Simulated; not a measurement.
Theory: DFT PBE, scalar-relativistic, plane waves, PAW. Several structures of CdS₅ from a search were relaxed, and the powder pattern of one of them was computed from 10° to 70° in 2θ (λ = 1.5406 Å).

Cu Kα1 powder pattern (kinematic, no thermal factors).
```json
{"2θ (°)": "18.65", "relative intensity": "46"}
{"2θ (°)": "19.86", "relative intensity": "20"}
{"2θ (°)": "24.64", "relative intensity": "100"}
{"2θ (°)": "28.23", "relative intensity": "47"}
{"2θ (°)": "31.84", "relative intensity": "13"}
{"2θ (°)": "34.04", "relative intensity": "69"}
{"2θ (°)": "37.81", "relative intensity": "41"}
{"2θ (°)": "40.06", "relative intensity": "7"}
{"2θ (°)": "40.34", "relative intensity": "14"}
{"2θ (°)": "44.79", "relative intensity": "3"}
{"2θ (°)": "45.35", "relative intensity": "36"}
{"2θ (°)": "47.85", "relative intensity": "16"}
{"2θ (°)": "49.72", "relative intensity": "22"}
{"2θ (°)": "50.52", "relative intensity": "12"}
{"2θ (°)": "52.29", "relative intensity": "46"}
{"2θ (°)": "53.79", "relative intensity": "15"}
{"2θ (°)": "54.81", "relative intensity": "3"}
{"2θ (°)": "58.16", "relative intensity": "1"}
{"2θ (°)": "58.88", "relative intensity": "11"}
{"2θ (°)": "61.84", "relative intensity": "7"}
{"2θ (°)": "62.29", "relative intensity": "2"}
{"2θ (°)": "65.88", "relative intensity": "8"}
{"2θ (°)": "66.08", "relative intensity": "5"}
{"2θ (°)": "66.35", "relative intensity": "2"}
{"2θ (°)": "66.55", "relative intensity": "6"}
{"2θ (°)": "68.05", "relative intensity": "3"}
```

Problem. Which structure gives it?
A.

```
Cd S
1.0
     4.71517    0.00000    0.00000
     0.00033    4.81227    0.00000
     1.73285    1.53481   16.78492
Cd S
2 10
Direct
  0.98692 0.08448 0.00175
  0.48792 0.58568 0.99878
  0.63828 0.13237 0.68545
  0.32935 0.42331 0.73135
  0.18019 0.64793 0.63930
  0.48948 0.96728 0.59337
  0.07308 0.99457 0.26844
  0.34921 0.27957 0.31473
  0.13345 0.45019 0.40642
  0.85734 0.76451 0.35989
  0.96223 0.56315 0.06858
  0.51256 0.10697 0.93194
```

B.

```
Cd S
1.0
    -3.15921    3.15921    3.60991
     3.15921   -3.15921    3.60991
     3.15921    3.15921   -3.60991
Cd S
1 5
Direct
  0.00000 0.00000 0.00000
  0.87165 0.39876 0.27041
  0.60124 0.87165 0.47289
  0.12835 0.60124 0.72959
  0.39876 0.12835 0.52711
  0.50000 0.50000 0.00000
```

C.

```
Cd S
1.0
     2.98133   -3.31947    0.00000
     2.98133    3.31947    0.00000
    -2.61011    0.00000    8.85961
Cd S
1 5
Cartesian
  2.9813 3.1057 0.0000
  0.9132 -1.7144 5.9478
  1.6763 -2.9062 4.4298
  2.4393 -1.7144 2.9118
  4.1891 1.1300 1.2744
  -0.8365 1.1300 7.5852
```

Solution. B. Its strongest line, at 2θ = 24.64°, has d = λ/(2 sin θ) = 3.610 Å and is the (0 0 2) reflection of the conventional I4/m cell with a = 6.318 Å, c = 7.220 Å. The others have their strongest lines at 15.8° (P1); 20.5° (C2). In energy it lies 359 meV/atom above the lowest of those shown.

These are computed cells and needn't be stable.

Time and hardware: 3 of the runs behind this (PBE cell relaxation; inputs of 6 to 12 atoms) took 51 s to 2.9 min of wall time each, on 1 to 4 threads of Intel Xeon 6975P-C (Granite Rapids). Launch command of the longest: `dft run input.yaml --threads 4 --pin off --max-ram 10240MiB --backend cpu --events-out ev --progress --plain --runs-dir out`. The hosts were shared, and the program was a development build.
